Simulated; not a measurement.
Input

```yaml
crystal:
  lattice:
    - [3.9055176732, 0.0, 0.0]
    - [-1.9527588366, 3.38227752, 0.0]
    - [0.0, 0.0, 12.8100858679]
  atoms:
    - { symbol: Ca, position: [0.0, 0.0, 0.0] }
    - { symbol: Ca, position: [0.0, 0.0, 0.5] }
    - { symbol: Ca, position: [0.3333333333, 0.6666666667, 0.25] }
    - { symbol: Ca, position: [0.6666666667, 0.3333333333, 0.75] }
hamiltonian:
  xc: pbe
  pseudopotentials:
    kind: paw
    paw:
      Ca: "pseudopotentials/Ca.paw"
basis:
  ecutwfc: 420
  fft_grid_basis: typed
kpoints:
  mp_grid: { grid: [12, 12, 4], shift: [0, 0, 0] }
magnetization:
  spin_polarized: false
scf:
  occupations: { method: fermi_dirac, width: 0.1 }
```

Terminal output

```
Engine: dft, x86_64-unknown-linux-gnu
Pseudopotentials: kind: paw
Pseudopotential: Ca, paw, valence charge 10, recommended cutoff 420 eV (normal) 
Functional definition: PBE
  parameter kappa = 0.804
  parameter beta = 0.06672455060314922
  exchange = pbe_x(kappa = kappa, mu = beta*pi^2/3)
  correlation = pbe_c(beta = beta)
Crystal: 4 atoms, lattice volume = 169.215 Å³
Basis set: ecut = 420 eV, 3343 PW (Γ)
Bands: 24, of which v1, the nominal top of the filled ones, is band 20 counted from 1 (19 counted from 0)
Symmetry: 24 space group operations
Space group: P63/mmc (ITA 194), of the structure as read, at distance tolerance 5.5e-5 Å
k-points: 57 of 576
Non-local potential: Ca, projectors of the file, l = 0: 3, l = 1: 2, l = 2: 2
PAW form: soft (Blöchl's): semilocal exchange-correlation on the pseudo side does not see the compensation charge
PAW one-centre angular grid: Ca, 110 points (default); XC on 64 Gauss nodes
Initial density: superposition of atomic densities (neutral atoms: chi_scale 0, normalization atom), corrected by the library's trained network
Initial wavefunctions: pseudopotential atomic-orbital guess
Functional: x = pbe(κ = 0.804, μ = 0.2195149727645171), c = pbe(β = 0.06672455060314922)
SCF iter   1: F=—  HF=-7267.511682 eV  |F-HF|=—  |Δ(HF+E_count)|=         —  Δρ=9.71e-4  dr2=2.60e-3  ethr=1.77e-3  ⟨swp⟩=8.5  Hψ=14643  notcnv=0
automatic band count: the SCF goes on with 28 bands, as 24 were too few: the levels above may hold too much charge
SCF iter   2: F=—  HF=-7267.513323 eV  |F-HF|=—  |Δ(HF+E_count)|=   1.64e-3  Δρ=6.03e-4  dr2=1.09e-3  ethr=6.51e-6  ⟨swp⟩=3.0  Hψ=3328  notcnv=0
SCF iter   3: F=—  HF=-7267.513443 eV  |F-HF|=—  |Δ(HF+E_count)|=   1.20e-4  Δρ=1.49e-4  dr2=8.73e-5  ethr=2.72e-6  ⟨swp⟩=1.8  Hψ=1662  notcnv=0
SCF iter   4: F=—  HF=-7267.513417 eV  |F-HF|=—  |Δ(HF+E_count)|=   2.52e-5  Δρ=5.57e-5  dr2=5.60e-6  ethr=2.18e-7  ⟨swp⟩=1.5  Hψ=1639  notcnv=0
SCF iter   5: F=—  HF=-7267.513421 eV  |F-HF|=—  |Δ(HF+E_count)|=   3.87e-6  Δρ=1.34e-5  dr2=3.42e-7  ethr=1.40e-8  ⟨swp⟩=2.0  Hψ=1918  notcnv=0
SCF iter   6: F=-7267.513421 eV  HF=-7267.513421 eV  |F-HF|=5.46e-9  |Δ(HF+E_count)|=   2.69e-8  Δρ=4.32e-6  dr2=5.34e-8  ethr=2.50e-10  ⟨swp⟩=2.1  Hψ=3016  notcnv=0
SCF 1 converged in 6 iterations: F = -7267.513421 eV  dr2 = 5.34e-8
SCF converged after 6 iterations
Free energy (F): -7267.513421 eV
Harris-Foulkes:  -7267.513421 eV  (|F-HF|=5.46e-9)
Internal energy: -7267.340458 eV  (E = F + TS)
E sigma→0 (E₀):  -7267.426940 eV
Entropy (-TS):   -0.172963 eV (-43.241 meV/atom)
Fermi energy:    4.947251 eV
--- Per-component energies (eV) ---
  E_band       = -701.297470
  E_kinetic    = 1102.179238
  E_local      = -3398.180435  (includes V_loc(G=0)·N_el)
  E_nonlocal   = 254.647864
  E_hartree    = 1137.692749
  E_xc         = -543.526126
  E_vxc        = -677.466792  (∫ρ·V_xc dr)
  E_paw        = -3432.971874  (= ΣΔE_a)
  E_vpaw       = -257.871860  (= ΣTr[D̂ρ^β])
  E_aug_tail   = -0.000025  (compensation charges beyond the density's cutoff)
  E_ewald      = -2387.181849
  E_smearing   = -0.172963  (= −TS)
  E_closure    = -0.000000  (closes the sum)
  Σ components = -7267.513421   (vs F -7267.513421, Δ=0.00e0)
```

Command:

```sh
dft run input.yaml --threads 1 --pin off --max-ram 3584MiB --backend cpu --events-out ev --progress --plain --runs-dir out
```

On 1 thread of Intel(R) Xeon(R) Platinum 8259CL CPU @ 2.50GHz (Skylake/Cascade Lake) (shared host) this took about 19 s of wall time and 17 s of CPU time.
